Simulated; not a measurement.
A 10-atom cell of BaSrTi2O6 built on the cubic perovskite structure (relaxed group P4/mmm), relaxed with r2SCAN. Space group P4/mmm (No. 123), tetragonal; conventional cell a = 3.951 Å, c = 7.899 Å, 12.33 Å³ an atom. Sr has 12 O at 2.75–2.79 Å; Ti has 6 O at 1.93–2.01 Å; O has 2 Ti at 1.98 Å and 2 Sr at 2.75 Å and 2 Ba at 2.84 Å; O has 2 Ti at 1.93 Å and 4 Sr at 2.79 Å; Ba has 12 O at 2.79–2.84 Å; O has 2 Ti at 2.01 Å and 4 Ba at 2.79 Å.

```
Sr Ti O Ba
1.0
     3.95130    0.00000    0.00000
     0.00000    3.95130    0.00000
     0.00000    0.00000    7.89928
Sr Ti O Ba
1 2 6 1
Direct
  0.00000 0.00000 0.00000
  0.50000 0.50000 0.24495
  0.50000 0.50000 0.75505
  0.00000 0.50000 0.24169
  0.50000 0.00000 0.24169
  0.50000 0.50000 0.00000
  0.00000 0.50000 0.75831
  0.50000 0.00000 0.75831
  0.50000 0.50000 0.50000
  0.00000 0.00000 0.50000
```

The questions ask for values computed with a plane-wave code on this geometry. Values at 0 K without nuclear motion; no magnetic order is allowed, and the phase may be a hypothetical one.

**Question.** What gap does r2SCAN give, and where are the band edges?

**Answer.** r2SCAN gives an indirect gap of 2.21 eV, from M to Γ; the least direct gap is 2.42 eV at X.

**Question.** What does PBE give for the gap (6×6×4 mesh)?

**Answer.** PBE gives an indirect gap of 1.85 eV, from M to Γ; the least direct gap is 2.06 eV at X. The gap differs by -0.36 eV from r2SCAN's.

**Question.** Estimate the gap with PBE+SOC on 6×6×4.

**Answer.** PBE+SOC gives an indirect gap of 1.84 eV, from M to Γ; the least direct gap is 2.03 eV at Γ. Spin-orbit coupling itself accounts for -0.01 eV. The gap differs by -0.37 eV from r2SCAN's.

**Question.** What does HSE06 give for the gap (4×4×2 mesh)?

**Answer.** With HSE06 the valence top lies at M and the conduction bottom at Γ, 3.26 eV higher; the smallest vertical gap, at Γ, is 3.49 eV. The gap differs by +1.05 eV from r2SCAN's.

**Question.** How does the gap change from r2SCAN to PBE0 (4×4×2)?

**Answer.** With PBE0 the valence top lies at M and the conduction bottom at Γ, 4.00 eV higher; the smallest vertical gap, at Γ, is 4.22 eV. The gap differs by +1.79 eV from r2SCAN's.

**Question.** What do these levels agree on?

**Answer.** r2SCAN covers 26 % of the step from PBE to HSE06. Spin-orbit coupling moves the least or the direct gap by up to 0.03 eV, so it can be left out where a tenth of an eV counts. All these functionals give a gap of the same kind, indirect.

Only the levels marked +SOC include spin-orbit coupling.

The meshes of the hybrids are coarse, so their gaps aren't converged to the digits shown.

Run times: 7 timed runs behind this (inputs of 10 atoms) needed 7.3 to 44 s of wall time each (median 31 s), on 2 threads of AMD EPYC 7R13 (Zen 3), plus one NVIDIA H100 GPU for 3 of the runs. Among them: PBE band structure, 9 s on 2 threads; r2SCAN single point, 12 s on 2 threads; PBE relaxation, 31 s on 2 threads; HSE06 single point, 35 s on one NVIDIA H100 GPU, with 2 threads; r2SCAN relaxation, 43 s on 2 threads; PBE0 single point, 44 s on one NVIDIA H100 GPU, with 2 threads. This isn't a like-for-like benchmark. The hosts were shared, and the program was a development build.
